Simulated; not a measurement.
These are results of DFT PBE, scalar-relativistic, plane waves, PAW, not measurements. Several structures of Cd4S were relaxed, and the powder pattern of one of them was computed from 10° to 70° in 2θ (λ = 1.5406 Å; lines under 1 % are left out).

Cu Kα1 powder pattern (kinematic, no thermal factors).
```json
{"2θ (°)": "17.15", "relative intensity": "2"}
{"2θ (°)": "17.46", "relative intensity": "100"}
{"2θ (°)": "24.57", "relative intensity": "2"}
{"2θ (°)": "34.70", "relative intensity": "73"}
{"2θ (°)": "35.35", "relative intensity": "23"}
{"2θ (°)": "39.10", "relative intensity": "79"}
{"2θ (°)": "50.38", "relative intensity": "49"}
{"2θ (°)": "54.19", "relative intensity": "5"}
{"2θ (°)": "62.20", "relative intensity": "13"}
{"2θ (°)": "65.15", "relative intensity": "17"}
{"2θ (°)": "65.97", "relative intensity": "16"}
```

Question: Which structure gives it?
A.

```cif
data_structure
_symmetry_space_group_name_H-M 'Im-3m'
_symmetry_Int_Tables_number 229
_cell_length_a 6.4262
_cell_length_b 6.4262
_cell_length_c 6.4262
_cell_angle_alpha 90.000
_cell_angle_beta 90.000
_cell_angle_gamma 90.000
_cell_volume 265.38
loop_
_atom_site_label
_atom_site_type_symbol
_atom_site_symmetry_multiplicity
_atom_site_Wyckoff_symbol
_atom_site_fract_x
_atom_site_fract_y
_atom_site_fract_z
_atom_site_occupancy
Cd1 Cd 8 c 0.25000 0.25000 0.25000 1
S1 S 2 a 0.00000 0.00000 0.00000 1
```

B.

```cif
data_structure
_symmetry_space_group_name_H-M 'P4/mmm'
_symmetry_Int_Tables_number 123
_cell_length_a 5.3092
_cell_length_b 5.3092
_cell_length_c 6.1927
_cell_angle_alpha 90.000
_cell_angle_beta 90.000
_cell_angle_gamma 90.000
_cell_volume 174.56
loop_
_atom_site_label
_atom_site_type_symbol
_atom_site_symmetry_multiplicity
_atom_site_Wyckoff_symbol
_atom_site_fract_x
_atom_site_fract_y
_atom_site_fract_z
_atom_site_occupancy
Cd1 Cd 2 e 0.00000 0.50000 0.50000 1
Cd2 Cd 2 g 0.00000 0.00000 0.23241 1
S1 S 1 d 0.50000 0.50000 0.50000 1
```

C.

```cif
data_structure
_symmetry_space_group_name_H-M 'P6/mmm'
_symmetry_Int_Tables_number 191
_cell_length_a 5.9652
_cell_length_b 5.9652
_cell_length_c 5.0739
_cell_angle_alpha 90.000
_cell_angle_beta 90.000
_cell_angle_gamma 120.000
_cell_volume 156.36
loop_
_atom_site_label
_atom_site_type_symbol
_atom_site_symmetry_multiplicity
_atom_site_Wyckoff_symbol
_atom_site_fract_x
_atom_site_fract_y
_atom_site_fract_z
_atom_site_occupancy
Cd1 Cd 3 f 0.50000 0.00000 0.00000 1
Cd2 Cd 1 a 0.00000 0.00000 0.00000 1
S1 S 1 b 0.00000 0.00000 0.50000 1
```

Answer: C. Its strongest line, at 2θ = 17.46°, has d = λ/(2 sin θ) = 5.074 Å and is the (0 0 1) reflection of the conventional P6/mmm cell with a = 5.965 Å, c = 5.074 Å. The others have their strongest lines at 39.6° (A); 37.6° (B).

The cells needn't be stable.
